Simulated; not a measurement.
# Trial structures of ScAl₅N₆: starts and ends

Level of theory: DFT PBE, scalar-relativistic, plane waves, PAW. All cells share a 420 eV cutoff and Γ-centred k meshes spaced at most about 0.3 Å⁻¹ (2π included). No spin polarisation in the final relaxations.

Each guess was relaxed in cell and atoms at zero pressure, within the symmetry of its start. These are static total energies at zero pressure. Coordination counts N atoms around Al and Sc (those within 1.25 times the shortest such distance or 1.15 times the sum of covalent radii). For orderings, «n of Z unlike» gives the unlike atoms among the Z nearest shared sites at the start, averaged over those sites.

```
guess                                   made from  start group  V start (Å³/atom)  end group  V end (Å³/atom)  coordination at the end  gap on mesh (eV)  E over the lowest end (meV/atom)
    1  Sc/Al on rock salt sites, 3.3 of 12 unlike         Pmmm               13.2       Pmmm              9.0               Sc 6, Al 6              1.89                                19
    2  Sc/Al on rock salt sites, 4.0 of 12 unlike         Cmmm               13.2       Cmmm              9.0               Sc 6, Al 6              2.17                                41
    3  Sc/Al on rock salt sites, 2.0 of 12 unlike        P-3m1               13.2      P-3m1              9.0               Sc 6, Al 6              1.19                                 0
    4  Sc/Al on rock salt sites, 2.7 of 12 unlike       P4/mmm               13.2          ?                ?                        ?                 ?                                 ?
```

Guess 4 as it starts:

```
CELL_PARAMETERS angstrom
3.34128 0.00000 0.00000
0.00000 3.34128 0.00000
0.00000 0.00000 14.17584
ATOMIC_POSITIONS crystal
Sc 0.50000 0.50000 0.50000
Al 0.00000 0.00000 0.66667
Al 0.50000 0.50000 0.83333
Al 0.00000 0.00000 0.00000
Al 0.50000 0.50000 0.16667
Al 0.00000 0.00000 0.33333
N 0.00000 0.00000 0.83333
N 0.50000 0.50000 0.00000
N 0.00000 0.00000 0.16667
N 0.50000 0.50000 0.33333
N 0.00000 0.00000 0.50000
N 0.50000 0.50000 0.66667
```

Q: Predict the end of this guess and its energy over the lowest end.

A: It ends in Sc and Al ordered on rock salt sites, space group P4/mmm (No. 123), with a = 2.960 Å, c = 12.390 Å, 9.0 Å³/atom and a gap of 0.74 eV; its coordination is Sc 6, Al 6. It lies 22 meV/atom over the lowest end, above guess 1 and below guess 2. Counting N atoms around Al and Sc, this end and the lowest (guess 3) both have Sc 6, Al 6.

```cif
data_structure
_symmetry_space_group_name_H-M 'P4/mmm'
_symmetry_Int_Tables_number 123
_cell_length_a 2.9601
_cell_length_b 2.9601
_cell_length_c 12.3901
_cell_angle_alpha 90.000
_cell_angle_beta 90.000
_cell_angle_gamma 90.000
_cell_volume 108.57
loop_
_atom_site_label
_atom_site_type_symbol
_atom_site_symmetry_multiplicity
_atom_site_Wyckoff_symbol
_atom_site_fract_x
_atom_site_fract_y
_atom_site_fract_z
_atom_site_occupancy
Sc1 Sc 1 d 0.50000 0.50000 0.50000 1
Al1 Al 2 g 0.00000 0.00000 0.67740 1
Al2 Al 2 h 0.50000 0.50000 0.83932 1
Al3 Al 1 a 0.00000 0.00000 0.00000 1
N1 N 2 g 0.00000 0.00000 0.83890 1
N2 N 1 c 0.50000 0.50000 0.00000 1
N3 N 2 h 0.50000 0.50000 0.32092 1
N4 N 1 b 0.00000 0.00000 0.50000 1
```

Energies over the elements count from the elements' standard structures at the same level (N₂ as a molecule), with no fitted energy shifts.

Q: Is the lowest end bound against the elements?

A: Yes: its formation energy is −1.260 eV/atom. Whether it is stable depends on the other phases of the system, which aren't compared here.

Kohn–Sham gaps at this level usually fall short of measured ones. Cells relaxed within their symmetry can be saddle points. A lower structure may well exist outside this small set. Some candidate types were left out of the draw beforehand, so a known form may be missing.

Energy tends to rise with the number of unlike cation neighbours, so these orderings favour gathering Sc together over dispersing it; guesses 1 and 4, nearly degenerate, break the sequence. Size mismatch is the probable reason. Sc³⁺ is larger than Al³⁺, and in the trigonal layering each nitrogen sheet between Sc and Al can shift towards Al, lengthening the Sc–N bonds and shortening the Al–N bonds together. In guess 4 the nitrogen in the Sc plane also binds Al above and below, and the expansion around that plane stretches those Al–N contacts, so the sixfold Al count there includes a weak bond.

The gap follows a different order, being widest where Sc is most dispersed and narrowest in the tetragonal layering. This suggests that Sc 3d states at the conduction-band edge broaden when Sc sites adjoin.

Al-rich Sc–Al nitride is known to adopt the wurtzite structure with tetrahedral cations. The sixfold result here reflects the rock salt starting sites, and the ranking supports only a preference among rock salt orderings.

Timing: 4 of the runs behind this (PBE cell relaxation; inputs of 12 atoms) needed 82 s to 2.4 min of wall time each, on one thread of Intel Xeon at 2.5 GHz (Skylake/Cascade Lake). Launch command: `dft run input.yaml --threads 1 --pin off --max-ram 2560MiB --backend cpu --events-out ev --progress --plain --runs-dir out`. The hosts were shared with other jobs. The program was a development build.
